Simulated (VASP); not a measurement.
# KF in VASP: further runs

The runs below take KF through single point, with PBE.

Program: VASP 6.6.1. These are calculated values, not measurements. Logs are shortened: lines on timing, memory, paths and dates and some standing lists are left out, and cuts for length are marked.

## Step 1: Starting point

The cell holds a slab with vacuum, 10 atoms: a = 3.757 Å, b = 3.755 Å, c = 27.327 Å, α = 90.00°, β = 90.00°, γ = 121.78°.

The cell was built by a generator and needn't be a form met in nature.

## Step 2: Single point, PBE

INCAR

```
SYSTEM = KF
PREC     = Accurate       ! precision mode
ENCUT    = 520            ! plane-wave cutoff, eV
EDIFF    = 1E-6           ! SCF threshold, eV
ISMEAR   = 0              ! smearing method
SIGMA    = 0.1            ! smearing width, eV
LREAL    = .FALSE.        ! projectors in reciprocal space
LASPH    = .TRUE.         ! aspherical terms in the spheres
NELM     = 100            ! most SCF steps
ALGO     = Fast           ! electronic algorithm
ISIF     = 2              ! what is computed and relaxed
LWAVE    = .FALSE.        ! write WAVECAR
LCHARG   = .FALSE.        ! write CHGCAR
GGA      = PE             ! functional
NBANDS   = 51             ! bands
```

KPOINTS

```
Automatic mesh
0
G
  5 5 1
  0 0 0
```

POSCAR

```
KF
1.0
    3.7567760000      0.0000000000      0.0000000000
   -1.9776600000      3.1918150000      0.0000000000
    0.0000000000      0.0000000000     27.3265540000
K F
5 5
Direct
    0.2788168596      0.7870177313      0.0832766180
    0.6017592156      0.4796499797      0.2017652134
    0.9821178937      0.2291849622      0.3211878453
    0.3203769706      0.9423265446      0.4331153500
    0.6808494900      0.6331275466      0.5511042849
    0.5948799956      0.4700306879      0.0256137309
    0.9401415443      0.1347108150      0.1485082239
    0.3140405978      0.8524297304      0.2637802044
    0.6727793150      0.6043436101      0.3815010850
    0.9769428686      0.2308053568      0.4947840478
```

Potentials or basis: VASP PAW PBE potentials, release 64 (K_sv, F).

Command:

```
cat potpaw_PBE.64/K_sv/POTCAR potpaw_PBE.64/F/POTCAR > POTCAR
mpirun -np 1 vasp_std > vasp.out
```

OUTCAR:

```text
SYSTEM = KF
   PREC = Accurate
   ENCUT = 520
   EDIFF = 1E-6
   ISMEAR = 0
   LREAL = .FALSE.
   LASPH = .TRUE.
   NELM = 100
   ISIF = 2
   GGA = PE

 ion  position               nearest neighbor table
   1  0.279  0.787  0.083-   6 2.61   6 2.69   6 2.70   7 2.74   7 2.76
   2  0.602  0.480  0.202-   7 2.55   7 2.57   8 2.63   7 2.67   8 2.76   8 2.84
   3  0.982  0.229  0.321-   8 2.53   9 2.59   8 2.65   9 2.75   9 2.79   8 2.81   4 3.68   4 3.72

   4  0.320  0.942  0.433-   9 2.50   9 2.54   9 2.67  10 2.67  10 2.70  10 2.83   3 3.68   3 3.72

   5  0.681  0.633  0.551-  10 2.45  10 2.73  10 2.77
   6  0.595  0.470  0.026-   1 2.61   1 2.69   1 2.70
   7  0.940  0.135  0.149-   2 2.55   2 2.57   2 2.67   1 2.74   1 2.76
   8  0.314  0.852  0.264-   3 2.53   2 2.63   3 2.65   2 2.76   3 2.81   2 2.84
   9  0.673  0.604  0.382-   4 2.50   4 2.54   3 2.59   4 2.67   3 2.75   3 2.79
  10  0.977  0.231  0.495-   5 2.45   4 2.67   4 2.70   5 2.73   5 2.77   4 2.83

  Warning from LATTYP: Monoclinic adjustment (A1->A3, A2->A1, A3->A2)!
  Warning from LATTYP: Got some problem with cell dimensions!
  Tried to take original basis but could not verify dimensions!
  LATTYP: Found a simple monoclinic cell.
 ALAT       =     3.6541670372
 B/A-ratio  =     7.4781896180
 C/A-ratio  =     1.0275501315
 COS(beta)  =    -0.4860642719

  Lattice vectors:

 A1 = (   1.7791160000,   3.1918150000,   0.0000000000)
 A2 = (   0.0000000000,   0.0000000000,  27.3265540000)
 A3 = (   1.9776600000,  -3.1918150000,   0.0000000000)

Analysis of symmetry for initial positions (statically):
=====================================================================
 Subroutine PRICEL returns:
 Original cell was already a primitive cell.

 Routine SETGRP: Setting up the symmetry group for a
 simple monoclinic supercell.

 Subroutine GETGRP returns: Found  1 space group operations
 (whereof  1 operations were pure point group operations)
 out of a pool of  4 trial point group operations.

The static configuration has the point symmetry C_1 .

Analysis of symmetry for dynamics (positions and initial velocities):
=====================================================================
 Subroutine PRICEL returns:
 Original cell was already a primitive cell.

 Routine SETGRP: Setting up the symmetry group for a
 simple monoclinic supercell.

 Subroutine GETGRP returns: Found  1 space group operations
 (whereof  1 operations were pure point group operations)
 out of a pool of  4 trial point group operations.

The dynamic configuration has the point symmetry C_1 .

 Subroutine INISYM returns: Found  1 space group operations
 (whereof  1 operations are pure point group operations),
 and found     1 'primitive' translations

----------------------------------------------------------------------------------------

                                     Primitive cell

  volume of cell :     327.6709

  direct lattice vectors                    reciprocal lattice vectors
     3.756776000  0.000000000  0.000000000     0.266185687  0.164929604  0.000000000
    -1.977660000  3.191815000  0.000000000     0.000000000  0.313301366  0.000000000
     0.000000000  0.000000000 27.326554000     0.000000000  0.000000000  0.036594442

  length of vectors
     3.756776000  3.754839819 27.326554000     0.313139896  0.313301366  0.036594442

  position of ions in fractional coordinates (direct lattice)
     0.278816860  0.787017731  0.083276618
     0.601759216  0.479649980  0.201765213
     0.982117894  0.229184962  0.321187845
     0.320376971  0.942326545  0.433115350
     0.680849490  0.633127547  0.551104285
     0.594879996  0.470030688  0.025613731
     0.940141544  0.134710815  0.148508224
     0.314040598  0.852429730  0.263780204
     0.672779315  0.604343610  0.381501085
     0.976942869  0.230805357  0.494784048

  ion indices of the primitive-cell ions
   primitive index   ion index
                 1           1
                 2           2
                 3           3
                 4           4
                 5           5
                 6           6
                 7           7
                 8           8
                 9           9
                10          10

----------------------------------------------------------------------------------------

 KPOINTS: Automatic mesh

Automatic generation of k-mesh.
 Grid dimensions read from file:
 generate k-points for:    5    5    1

 Generating k-lattice:

  Cartesian coordinates                     Fractional coordinates (reciprocal lattice)
     0.053237137  0.032985921  0.000000000     0.200000000  0.000000000  0.000000000
     0.000000000  0.062660273  0.000000000     0.000000000  0.200000000  0.000000000
     0.000000000  0.000000000  0.036594442     0.000000000  0.000000000  1.000000000

  Length of vectors
     0.062627979  0.062660273  0.036594442

  Shift w.r.t. Gamma in fractional coordinates (k-lattice)
     0.000000000  0.000000000  0.000000000

 Subroutine IBZKPT returns following result:
 ===========================================

 Found     13 irreducible k-points:

 Following reciprocal coordinates:
            Coordinates               Weight
  0.000000  0.000000  0.000000      1.000000
  0.200000  0.000000  0.000000      2.000000
  0.400000  0.000000  0.000000      2.000000
  0.000000  0.200000  0.000000      2.000000
  0.200000  0.200000  0.000000      2.000000
  0.400000  0.200000  0.000000      2.000000
 -0.400000  0.200000  0.000000      2.000000
 -0.200000  0.200000  0.000000      2.000000
  0.000000  0.400000  0.000000      2.000000
  0.200000  0.400000  0.000000      2.000000
  0.400000  0.400000  0.000000      2.000000
 -0.400000  0.400000  0.000000      2.000000
 -0.200000  0.400000  0.000000      2.000000
   k-points           NKPTS =     13   k-points in BZ     NKDIM =     13   number of bands    NBANDS=     51
   number of dos      NEDOS =    301   number of ions     NIONS =     10
   total plane-waves  NPLWV = 164640
   dimension x,y,z NGX =    28 NGY =   28 NGZ =  210
   dimension x,y,z NGXF=    56 NGYF=   56 NGZF=  420
   ions per type =               5   5
   NGX,Y,Z   is equivalent  to a cutoff of  12.39, 12.40, 12.78 a.u.
   NGXF,Y,Z  is equivalent  to a cutoff of  24.78, 24.79, 25.55 a.u.
 SYSTEM =  KF
   PREC   = accura    normal or accurate (medium, high low for compatibility)
   ISTART =      0    job   : 0-new  1-cont  2-samecut
   ICHARG =      2    charge: 1-file 2-atom 10-const
   ISPIN  =      1    spin polarized calculation?
   LNONCOLLINEAR =      F non collinear calculations
   LSORBIT =      F    spin-orbit coupling
   LASPH  =      T    aspherical Exc in radial PAW
   ENCUT  =  520.0 eV  38.22 Ry    6.18 a.u.   6.99  6.98 50.81*2*pi/ulx,y,z
   NELM   =    100;   NELMIN=  2; NELMDL= -5     # of ELM steps
   EDIFF  = 0.1E-05   stopping-criterion for ELM
   LREAL  =      F    real-space projection
   EDIFFG = 0.1E-04   stopping-criterion for IOM
   NSW    =      0    number of steps for IOM
   IBRION =     -1    ionic relax: 0-MD 1-quasi-New 2-CG
   NFREE  =      0    steps in history (QN), initial steepest desc. (CG)
   ISIF   =      2    stress and relaxation
   ISYM   =      2    0-nonsym 1-usesym 2-fastsym
   POTIM  = 0.5000    time-step for ionic-motion
   TEBEG  =    0.0;   TEEND  =   0.0 temperature during run
   PSTRESS=    0.0 pullay stress
   NELECT =      80.0000    total number of electrons
   NUPDOWN=      -1.0000    fix difference up-down
   EMIN   =  10.00;   EMAX   =-10.00  energy-range for DOS
   EFERMI =   0.00;   METHOD = LEGACY
   ISMEAR =     0;   SIGMA  =   0.10  broadening in eV -4-tet -1-fermi 0-gaus
   EFERMI_NEDOS =   21; number of points for ismear=-14 and -15
   IALGO  =     68    algorithm
   IMIX   =      4    mixing-type and parameters
     AMIX     =   0.40;   BMIX     =  1.00
     AMIX_MAG =   1.60;   BMIX_MAG =  1.00
  volume/ion in A,a.u.               =      32.77       221.12
  Fermi-wavevector in a.u.,A,eV,Ry     =   1.023196  1.933560 14.244350  1.046930
  Thomas-Fermi vector in A             =   2.156916
   LORBIT       =      0    0 simple, 1 ext, 2 COOP (PROOUT), +10 PAW based schemes
   GGA     = PE    functional components
   LHFCALC =     F    Hartree Fock is set to
   AEXX    =    0.0000 exact exchange contribution
   IVDW    =     0    specifies the selected vdW correction
   LEPSILON=     F    determine dielectric tensor
   LRPA    =     F    only Hartree local field effects (RPA)
 non-spin polarized calculation
 RMM-DIIS sequential band-by-band and
 Gauss-broadening in eV      SIGMA  =   0.10
  energy-cutoff  :      520.00
  volume of cell :      327.67
 maximum number of plane-waves:      8872
   NGX = 13   NGY = 13   NGZ =101

 number of electron      80.0000013 magnetization

 Free energy of the ion-electron system (eV)
  ---------------------------------------------------
  ext. energy  EPLUGINS =         0.00000000
  ---------------------------------------------------
  free energy    TOTEN  =       -38.09533155 eV

  energy without entropy =      -38.04281796  energy(sigma->0) =      -38.06907475

 E-fermi :  -2.4945     XC(G=0):  -5.5182

 val. band max:       -2.5110975966   @ k =   0.0000   0.2000   0.0000
 cond. band min:      -2.4940461560   @ k =   0.2000   0.0000   0.0000
 fundamental gap:      0.0170514406
 Fermi energy:        -2.4945481460

 k-point     1 :       0.0000    0.0000    0.0000
  band No.  band energies     occupation
      1     -34.5451      2.00000
      2     -32.8100      2.00000
      3     -31.6957      2.00000
      4     -30.0662      2.00000
      5     -29.1824      2.00000
      6     -26.2012      2.00000
[... 43 lines left out ...]
     50       5.9676      0.00000
     51       6.6680      0.00000
[... 646 lines left out ...]
     50       5.8721      0.00000
     51       6.6747      0.00000

------------------------ aborting loop because EDIFF is reached ----------------------------------------

  FORCE on cell =-STRESS in cart. coord.  units (eV):
  Direction    XX          YY          ZZ          XY          YZ          ZX
  --------------------------------------------------------------------------------------
  -------------------------------------------------------------------------------------
  Total        2.5997995      4.0873613     -0.4300348      0.5580856     -1.2315217      0.3271316
  in kB       12.7119614     19.9855330     -2.1026952      2.7288113     -6.0216399      1.5995403
  external PRESSURE =      10.1982664 kB  Pullay stress =       0.0000000 kB

 VOLUME and BASIS-vectors are now :
 -----------------------------------------------------------------------------
  energy-cutoff  :      520.00
  volume of cell :      327.67
      direct lattice vectors                 reciprocal lattice vectors
     3.756776000  0.000000000  0.000000000     0.266185687  0.164929604  0.000000000
    -1.977660000  3.191815000  0.000000000     0.000000000  0.313301366  0.000000000
     0.000000000  0.000000000 27.326554000     0.000000000  0.000000000  0.036594442

 POSITION                                       TOTAL-FORCE (eV/Angst)
 -----------------------------------------------------------------------------------
     -0.50900      2.51202      2.27566        -0.083073      0.056315     -0.675041
      1.31209      1.53095      5.51355         0.106607      0.032823     -0.191459
      3.23635      0.73152      8.77696         0.035192     -0.019912     -0.617030
     -0.66002      3.00773     11.83555         0.180520     -0.096754     -0.037784
      1.30569      2.02083     15.05978         0.006413     -0.284639     -0.060403
      1.30527      1.50025      0.69994         0.060780     -0.030505      0.641358
      3.26549      0.42997      4.05822        -0.054971      0.060951      0.009980
     -0.50604      2.72080      7.20820        -0.086119      0.064124      0.467171
      1.33229      1.92895     10.42511        -0.137187     -0.139102      0.156567
      3.21370      0.73669     13.52074        -0.028162      0.356698      0.306641
 -----------------------------------------------------------------------------------
    total drift:                                0.000624     -0.001365     -0.002497

  FREE ENERGIE OF THE ION-ELECTRON SYSTEM (eV)
  ---------------------------------------------------
  free  energy   TOTEN  =       -38.0953315462 eV

  energy  without entropy=      -38.0428179575  energy(sigma->0) =      -38.06907475
```

Run time: 13 min. Hardware: 1 thread of AMD EPYC 7R13 (Zen 3), shared host; peak memory 0.46 GiB.

What came out:

```
Free energy            : -38.0953 eV
Largest force          : 0.682 eV/Å
Band gap on the k mesh : none (metal or under the smearing width)
```

Forces on the atoms (eV/Å):
```
K   -0.083  0.056 -0.675
K    0.107  0.033 -0.191
K    0.035 -0.020 -0.617
K    0.181 -0.097 -0.038
K    0.006 -0.285 -0.060
F    0.061 -0.031  0.641
F   -0.055  0.061  0.010
F   -0.086  0.064  0.467
F   -0.137 -0.139  0.157
F   -0.028  0.357  0.307
```

Caveat: the k mesh is coarse (spacing up to 0.39 Å⁻¹), so the values aren't converged.

## Step 3: Single point, PBE

INCAR

```
SYSTEM = KF
ALGO = Fast
EDIFF = 1E-7
ENCUT = 520
GGA = PE
ISIF = 2
ISMEAR = 0
LASPH = .True.
LCHARG = .False.
LREAL = .False.
LWAVE = .False.
NBANDS = 51
NELM = 100
PREC = Accurate
SIGMA = 0.1
```

KPOINTS

```
k-points
0
Gamma
  5 5 1
  0 0 0
```

POSCAR

```
KF
1.0
    3.7567760000      0.0000000000      0.0000000000
   -1.9776600000      3.1918150000      0.0000000000
    0.0000000000      0.0000000000     27.3265540000
K F
5 5
Direct
    0.2859722048      0.7860145403      0.0833031856
    0.5958852861      0.4809439144      0.1997636072
    0.9681977721      0.2241574151      0.3215959832
    0.3102481668      0.9452089172      0.4315089272
    0.6832772911      0.6366644057      0.5513847081
    0.5674902655      0.4747887957      0.0244522965
    0.9089406196      0.1127440030      0.1495584478
    0.3208359984      0.8289427802      0.2641906111
    0.7015718272      0.6171006152      0.3848227991
    0.9758939026      0.1971455113      0.4957675966
```

Potentials or basis: VASP PAW PBE potentials, release 64 (K_sv, F).

Command:

```
cat potpaw_PBE.64/K_sv/POTCAR potpaw_PBE.64/F/POTCAR > POTCAR
mpirun -np 1 vasp_std > vasp.out
```

It took 16 min on 1 thread of AMD EPYC 7R13 (Zen 3), shared host; peak memory 0.46 GiB.

The run converged. Its results:

```
Free energy            : -37.8824 eV
Largest force          : 0.858 eV/Å
Band gap on the k mesh : none (metal or under the smearing width)
```

Forces on the atoms (eV/Å):
```
K   -0.256  0.065 -0.817
K    0.105 -0.236  0.100
K    0.100 -0.059 -0.579
K    0.677  0.066  0.522
K    0.013 -0.549  0.088
F    0.188 -0.088  0.735
F    0.043  0.293 -0.154
F   -0.169  0.199  0.412
F   -0.586 -0.349 -0.431
F   -0.116  0.657  0.124
```

Levels at points of the mesh, in eV from the Fermi level:
| k point | band 38 | band 39 | band 40 | band 41 | band 42 | band 43 |
| --- | --- | --- | --- | --- | --- | --- |
| (0.00, 0.00, 0.00) | -0.63 | -0.25 | -0.04 | -0.01 | 2.13 | 2.94 |

Caveat: the k mesh is coarse (spacing up to 0.39 Å⁻¹), so the values aren't converged.

[end of part 1 of 2]
